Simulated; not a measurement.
Input

```yaml
crystal:
  lattice:
    - [3.9515900202, 0.0, 0.0]
    - [-1.9757950101, 3.4221773429, 0.0]
    - [0.0, 0.0, 6.4529465031]
  atoms:
    - { symbol: Ca, position: [0.3333333333, 0.6666666667, 0.25] }
    - { symbol: Ca, position: [0.6666666667, 0.3333333333, 0.75] }
hamiltonian:
  xc: revpbe
  pseudopotentials:
    kind: paw
    paw:
      Ca: "pseudopotentials/Ca.paw"
basis:
  ecutwfc: 420
  fft_grid_basis: typed
kpoints:
  mp_grid: { grid: [9, 9, 5], shift: [0, 0, 0] }
magnetization:
  spin_polarized: false
scf:
  occupations: { method: fermi_dirac, width: 0.1 }
relax:
  max_steps: 60
  f_tol: 0.01
  cell: {}
```

and its output:

```
Engine: dft, aarch64-unknown-linux-gnu
Pseudopotentials: kind: paw
Pseudopotential: Ca, paw, valence charge 10, recommended cutoff 420 eV (normal) 
Functional definition: revPBE
  parameter kappa = 1.245
  parameter beta = 0.06672455060314922
  exchange = pbe_x(kappa = kappa, mu = beta*pi^2/3)
  correlation = pbe_c(beta = beta)
Crystal: 2 atoms, lattice volume = 87.263 Å³
Basis set: ecut = 420 eV, 1737 PW (Γ), exchange–correlation on 54×54×90 points (8 copies of the dense FFT grid, shifted against one another)
Bands: 14, of which v1, the nominal top of the filled ones, is band 10 counted from 1 (9 counted from 0)
Symmetry: 24 space group operations
Space group: P63/mmc (ITA 194), of the structure as read, at distance tolerance 4.4e-5 Å
k-points: 36 of 405
Non-local potential: Ca, projectors of the file, l = 0: 3, l = 1: 2, l = 2: 2
PAW form: soft (Blöchl's): semilocal exchange-correlation on the pseudo side does not see the compensation charge
PAW frozen core: Ca, regenerated for the run's functional, and the local potential with it (the file was generated under x = pbe(κ = 0.804, μ = 0.2195149727645171), c = pbe(β = 0.06672455060314922))
PAW one-centre angular grid: Ca, 110 points (default); XC on 64 Gauss nodes
Initial density: superposition of atomic densities (neutral atoms: chi_scale 0, normalization atom), corrected by the library's trained network
Initial wavefunctions: pseudopotential atomic-orbital guess
Functional: x = revpbe(κ = 1.245, μ = 0.2195149727645171), c = pbe(β = 0.06672455060314922)
SCF iter   1: F=—  HF=-3639.992496 eV  |F-HF|=—  |Δ(HF+E_count)|=         —  Δρ=1.57e-3  dr2=3.23e-3  ethr=1.77e-3  ⟨swp⟩=7.4  Hψ=7447  notcnv=0
automatic band count: the SCF goes on with 18 bands, as 14 were too few: the levels above may hold too much charge
SCF iter   2: F=—  HF=-3639.993569 eV  |F-HF|=—  |Δ(HF+E_count)|=   1.07e-3  Δρ=1.03e-3  dr2=1.56e-3  ethr=1.62e-5  ⟨swp⟩=1.2  Hψ=955  notcnv=0
SCF iter   3: F=—  HF=-3639.993806 eV  |F-HF|=—  |Δ(HF+E_count)|=   2.38e-4  Δρ=2.14e-4  dr2=8.85e-5  ethr=7.80e-6  ⟨swp⟩=1.6  Hψ=685  notcnv=0
SCF iter   4: F=—  HF=-3639.993784 eV  |F-HF|=—  |Δ(HF+E_count)|=   2.23e-5  Δρ=8.15e-5  dr2=4.58e-6  ethr=4.42e-7  ⟨swp⟩=1.7  Hψ=690  notcnv=0
iter 5 did not close the SCF: its close was put off for the readings that it lacked (scf_convergence_deferred on its scf_iter line)
SCF iter   5: F=-3639.993786 eV  HF=-3639.993786 eV  |F-HF|=2.35e-8  |Δ(HF+E_count)|=   2.10e-6  Δρ=8.64e-6  dr2=8.98e-8  ethr=2.29e-8  ⟨swp⟩=2.1  Hψ=750  notcnv=0
SCF iter   6: F=-3639.993786 eV  HF=-3639.993786 eV  |F-HF|=5.52e-9  |Δ(HF+E_count)|=   1.65e-8  Δρ=3.34e-6  dr2=1.89e-8  ethr=4.49e-10  ⟨swp⟩=2.4  Hψ=2224  notcnv=0
...
SCF 3 converged in 4 iterations: F = -3639.994710 eV  dr2 = 7.43e-9
relax step   3: F+E_penalty+E_count = -3639.99471029 eV  Δ(F+E_penalty+E_count) = -2.400e-4 eV  max|allowed force component| = 1.850e-17 eV/Å  Δτ_max = 0.0000 Å  P = +0.002 GPa  Ω = 88.389 Å³  energy of the carried Pulay correction = -5.319e-5 eV  (4 SCF iters, dr2 threshold 8.44e-8 eV, accepted)
Initial wavefunctions: pseudopotential atomic-orbital guess (no wavefunctions were taken with the density)
iter 1 solved again at ethr=6.47e-8 eV; its pass at ethr=3.10e-3 eV (dr2=1.29e-5 eV) is discarded
SCF iter   1: F=—  HF=-3639.994769 eV  |F-HF|=—  |Δ(HF+E_count)|=         —  Δρ=1.50e-5  dr2=2.98e-8  ethr=6.47e-8  ⟨swp⟩=3.6  Hψ=5761  notcnv=0
SCF iter   2: F=—  HF=-3639.994765 eV  |F-HF|=—  |Δ(HF+E_count)|=   3.70e-6  Δρ=7.75e-6  dr2=9.35e-9  ethr=1.49e-10  ⟨swp⟩=2.0  Hψ=913  notcnv=0
SCF iter   3: F=—  HF=-3639.994766 eV  |F-HF|=—  |Δ(HF+E_count)|=   4.97e-8  Δρ=6.05e-7  dr2=4.06e-10  ethr=4.68e-11  ⟨swp⟩=2.2  Hψ=994  notcnv=0
SCF iter   4: F=—  HF=-3639.994766 eV  |F-HF|=—  |Δ(HF+E_count)|=  4.91e-11  Δρ=3.20e-7  dr2=4.23e-11  ethr=2.03e-12  ⟨swp⟩=3.0  Hψ=1043  notcnv=0
SCF iter   5: F=-3639.994766 eV  HF=-3639.994766 eV  |F-HF|=9.09e-13  |Δ(HF+E_count)|=  9.09e-13  Δρ=9.66e-8  dr2=6.32e-12  ethr=1.00e-12  ⟨swp⟩=4.8  Hψ=2032  notcnv=0
SCF 4 converged in 5 iterations: F = -3639.994766 eV  dr2 = 6.32e-12
relax step   4: F+E_penalty+E_count = -3639.99476553 eV  Δ(F+E_penalty+E_count) = -5.524e-5 eV  max|allowed force component| = 1.908e-17 eV/Å  Δτ_max = 0.0000 Å  P = +0.002 GPa  Ω = 88.389 Å³  stress off target by 4.10e-3 GPa  SCF on the basis re-selected at this cell (its energy is not comparable with the rows above)  (5 SCF iters)
basis re-selected at this cell: Δ(F+E_penalty+E_count) = -5.524e-5 eV, ΔP = +0.000 GPa vs the last step (what re-selecting the basis moved, of the pressure what is left beyond the Pulay correction that the steps carried, after the strain that the cell walked since its last selection, with what the two solves' SCF thresholds leave and, on support functions, any second-order correction that the steps lacked; it is no measure of the basis error at this ecutwfc). This SCF's stress stands 4.10e-3 GPa from its target on what of the cell is left free (relax.cell.stress_tol is 5.00e-2 GPa) and its largest allowed force component is 1.91e-17 eV/Å (relax.f_tol is 1.00e-2 eV/Å): within both
SCF converged after 5 iterations
Free energy (F): -3639.994766 eV
Harris-Foulkes:  -3639.994766 eV  (|F-HF|=9.09e-13)
Internal energy: -3639.908652 eV  (E = F + TS)
E sigma→0 (E₀):  -3639.951709 eV
Entropy (-TS):   -0.086113 eV (-43.057 meV/atom)
Fermi energy:    4.740191 eV
--- Per-component energies (eV) ---
  E_band       = -357.422534
  E_kinetic    = 550.653613
  E_local      = -1724.220506  (includes V_loc(G=0)·N_el)
  E_nonlocal   = 125.574466
  E_hartree    = 578.605270
  E_xc         = -272.431792
  E_vxc        = -338.621641  (∫ρ·V_xc dr)
  E_paw        = -1721.715257  (= ΣΔE_a)
  E_vpaw       = -128.019052  (= ΣTr[D̂ρ^β])
  E_aug_tail   = -0.000013  (compensation charges beyond the density's cutoff)
  E_ewald      = -1176.299618
  E_core_change = -0.074816  (= ΣΔE_core)
  E_smearing   = -0.086113  (= −TS)
  E_closure    = -0.000000  (closes the sum)
  Σ components = -3639.994766   (vs F -3639.994766, Δ=0.00e0)
--- Forces (eV/Å), atoms counted from 1 ---
  atom   1  Ca     0.00000000     0.00000000     0.00000000
  atom   2  Ca     0.00000000    -0.00000000     0.00000000
  max |Σ_I F_I| component: 2.31e-18 eV/Å
--- Stress (GPa, compression-positive) ---
        0.000987       0.000000       0.000000
        0.000000       0.000987       0.000000
        0.000000       0.000000       0.004102
  P = ⅓ Tr σ = 0.0020 GPa (0.020 kbar)
--- Relaxed structure (3 steps of the walk, 3 accepted, 1 SCFs on fresh bases) ---
  F+E_penalty+E_count = -3639.99476553 eV   max|allowed force component| = 1.908e-17 eV/Å   (the final SCF, on the basis selected at the relaxed cell)
  cell:  # Å, volume = 88.3886 Å³
    - [3.961202617365042, 0.0, 0.0]
    - [-1.980601308682521, 3.4305020961755357, 0.0]
    - [0.0, 0.0, 6.504466101287703]
  atoms:
    - { symbol: Ca, position: [0.3333333333333333, 0.6666666666666666, 0.25] }
    - { symbol: Ca, position: [0.6666666666666666, 0.3333333333333333, 0.75] }
```

Cost: the revPBE relaxation behind this (2 atoms in its input) needed 3.5 s of wall time on 2 threads (processor not recorded). The program was a development build.
